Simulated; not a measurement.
# Transmission past a defect: Ir wire along [110], 3 atoms a period, Fe placed on top of one Ir, part 2 of 5

What does the defect do to the conductance?

DFT PBE, plane waves, PAW; relaxation of a wire's period (the session's first sound run).

So far. Step 2 (Relaxation of atoms and period): The cell's length comes to 2.485 Å with no moment.

## (3) The wire at its relaxed period

This step: DFT PBE, plane waves, PAW; channels and complex bands of a perfect wire.

At the relaxed period the Bloch states of the perfect wire are found at each energy: those that move forward count the open channels, and those that decay describe how a disturbance dies away inside the wire itself. An energy step of 0.035 eV is under the 0.039 eV that the program asks for its thermal average at 300 K.

input.yaml reads:

```yaml
crystal:
  lattice:
    - [8.735, 0.0, 0.0]
    - [0.0, 9.537, 0.0]
    - [0.0, 0.0, 2.4854219058]
  atoms:
    - { symbol: Ir, position: [0.388449261, 0.369988682, 0.0] }
    - { symbol: Ir, position: [0.612340173, 0.499973956, 0.5] }
    - { symbol: Ir, position: [0.388449261, 0.629959231, 0.0] }
kpoints:
  mp_grid: { grid: [1, 1, 33] }
scf:
  occupations: { method: fermi_dirac, width: 0.05 }
hamiltonian:
  xc: pbe
output:
  transmission:
    e_range: [-1.26, 1.26]
    de: 0.035
    kmesh: [1, 1]
    reduced_basis: true
    leads: [[0, 0]]
basis:
  ecutwfc: "350 eV"
```

Run with:

```
> dft run input.yaml --threads 4 --pin off --max-ram 16384MiB --backend cpu --events-out ev --progress --plain --runs-dir out
```

Numbers of over 12 decimals in the logs are rounded to 6 here.

The log of the run:

```text
Warning: basis.ecutwfc = 350 eV is below the records' recommended 420 eV, and the density's cutoff is lower with it unless basis.ecutrho_ratio is high enough to keep the records' density cutoff: compare with a run at a higher cutoff
[...]
Crystal: 3 atoms, lattice volume = 207.050 Å³
Basis set: ecut = 350 eV, 3069 PW (Γ)
Bands: 31, of which v1, the nominal top of the filled ones, is band 26 counted from 1 (25 counted from 0)
Symmetry: 4 space group operations
[...]
k-points: 17 of 33
[...]
SCF iter   1: F=—  HF=-35798.882411 eV  |F-HF|=—  |Δ(HF+E_count)|=         —  Δρ=8.45e-3  dr2=3.21e-1  ethr=1.77e-3  ⟨swp⟩=8.1  Hψ=2451  notcnv=0
[...]
SCF iter   9: F=-35798.847683 eV  HF=-35798.847683 eV  |F-HF|=5.57e-9  |Δ(HF+E_count)|=   3.64e-8  Δρ=1.95e-6  dr2=1.43e-8  ethr=1.96e-10  ⟨swp⟩=5.3  Hψ=1326  notcnv=0
SCF 1 converged in 9 iterations: F = -35798.847683 eV  dr2 = 1.43e-8
[...]
transmission: 3 of 18 steps passed
transmission: 6 of 18 steps passed
[...]
transmission: 18 of 18 steps passed
SCF converged after 9 iterations
Free energy (F): -35798.847683 eV
[...]
Internal energy: -35798.798307 eV  (E = F + TS)
E sigma→0 (E₀):  -35798.822995 eV
Entropy (-TS):   -0.049376 eV (-16.459 meV/atom)
Fermi energy:    1.015640 eV
[...]
--- Band table (eV; the first three rows and the last of 17) ---
  k-point 0: bands = [... 22 lower, 0.6639, 0.6688, 0.8166, 0.9550, 1.2090, 2.3618, 2.6129, 2.7245, ... 1 higher]
  k-point 1: bands = [... 22 lower, 0.4713, 0.7214, 0.9275, 1.0089, 1.1873, 2.3315, 2.4725, 2.4913, ... 1 higher]
  k-point 2: bands = [... 22 lower, 0.2159, 0.7425, 0.9159, 1.2034, 1.2284, 2.0974, 2.1592, 2.3071, ... 1 higher]
  k-point 16: bands = [... 22 lower, 0.7983, 0.9707, 1.2366, 1.3022, 2.7544, 4.8549, 5.7530, 6.7839, ... 1 higher]
--- Transmission ---
  basis      : 611 plane waves across, 3 finite elements along
  points     : 1, standing for a mesh of 1 x 1
  filling    : by the input's occupations and mesh, since the crystals that have channels conduct as metals do. If one of these is a semiconductor, that mesh has misplaced its level
  energies   : 73 from -1.260000 to 1.260000 eV about the Fermi level, 0.035000 eV apart; the leads are filled to 0.000000 eV, and channels, transmission and decay are at 0.000000 eV
  crystal 0  : Ir3, at the sites [0, 0], period 2.4854 Å: whole cells are its period
    offset         : up to 0.0000 Å between an atom of the period and one for which it stands
    filled         : 15.6 meV over the level at which it is neutral
    channels       : 6.000000e0 a spin
    conductance    : 5.8329e14 S/m² at 300 K; may be off by some 0.1 % by where its bands' edges are placed, 2.3 % from the distance to neutral
```

It took 74 s on 4 threads of Arm Neoverse V1, shared host; peak memory 0.88 GiB; 4.3 min of CPU time.

This step gave:

| Quantity | Value |
| --- | --- |
| energy at zero smearing | -35798.8230 eV |
| channels at the energy nearest the Fermi level, one spin | 6 |
| conductance of the lead as this run defines it | 6.271 G₀ |
| band gap | 0 eV |

Open channels of the lead, one spin against energy, zero at the Fermi level:

```
energy (eV)  open channels of the lead, one spin
      -1.26                                    7
      -1.19                                    6
      -1.08                                    5
      -1.01                                    5
      -0.91                                    4
      -0.84                                    4
      -0.73                                    6
      -0.67                                    6
      -0.56                                    7
      -0.49                                    9
      -0.39                                    6
      -0.32                                    8
      -0.21                                    8
      -0.14                                    8
      -0.04                                    6
       0.00                                    6
       0.04                                    6
       0.14                                    6
       0.21                                    7
       0.32                                    7
       0.39                                    5
       0.49                                    3
       0.56                                    5
       0.67                                    5
       0.73                                    5
       0.84                                    5
       0.91                                    5
       1.01                                    5
       1.08                                    5
       1.19                                    7
       1.26                                    7
```

The slowest values at each energy, most degenerate partners merged, listed up to 1.5 1/Å. The Im kz of the slowest decaying states by energy, zero at the Fermi level:

```
energy (eV)  decay 1 (Å⁻¹)  decay 2 (Å⁻¹)  decay 3 (Å⁻¹)  decay 4 (Å⁻¹)
      -1.26          0.164          0.231          0.257          0.339
      -1.16         0.0536         0.0790          0.195          0.210
      -1.05         0.0611          0.101          0.187          0.196
      -0.94         0.0825         0.0921          0.152          0.163
      -0.84         0.0712          0.134          0.179          0.185
      -0.77          0.110          0.135          0.190          0.200
      -0.67         0.0524          0.120          0.130          0.207
      -0.56         0.0152          0.106          0.195          0.229
      -0.46         0.0835          0.166          0.200          0.606
      -0.35        0.00556         0.0150         0.0914          0.105
      -0.24         0.0219         0.0353          0.142          0.363
      -0.14         0.0587         0.0733          0.175          0.423
      -0.04         0.0131         0.0808          0.198          0.240
       0.00         0.0796          0.110          0.204          0.260
       0.04         0.0766          0.148          0.209          0.273
       0.14         0.0454          0.161          0.221          0.258
       0.24         0.0544         0.0846         0.0855          0.225
       0.35          0.130          0.167          0.210          0.290
       0.46         0.0990          0.155          0.218          0.274
       0.56          0.146          0.173          0.241          0.246
       0.67          0.177          0.187          0.206          0.261
       0.77          0.184          0.198          0.214          0.279
       0.84          0.174          0.204          0.272          0.290
       0.94          0.154          0.211          0.305          0.354
       1.05          0.121          0.217          0.319          0.412
       1.16         0.0416          0.222          0.332          0.459
       1.26          0.225          0.345          0.497          0.715
```

By hand: the program gives 5.8329 × 10^14 S/m² over the cell's cross-section of 83.31 Å² = 8.331 × 10^-19 m², so one cell conducts 4.859 × 10^-4 S. Divided by G0 = 2e²/h = 7.748 × 10^-5 S this is 6.27 G0, a resistance of 2.06 kΩ.

At the computed energy nearest the Fermi level there are 6 channels a spin, and the thermal average gives 6.27 G₀.

(Part 2 of 5 ends here.)

[Logs are printed without paths, hosts, clocks, repeated set-up lines and the standing remarks that a program may print on its own settings, such as how far it seeks lower states.]

[Hosts, paths, dates, database ids (printed as entryN), source tags and the programs' standing remarks are cut or masked in the printed files.]
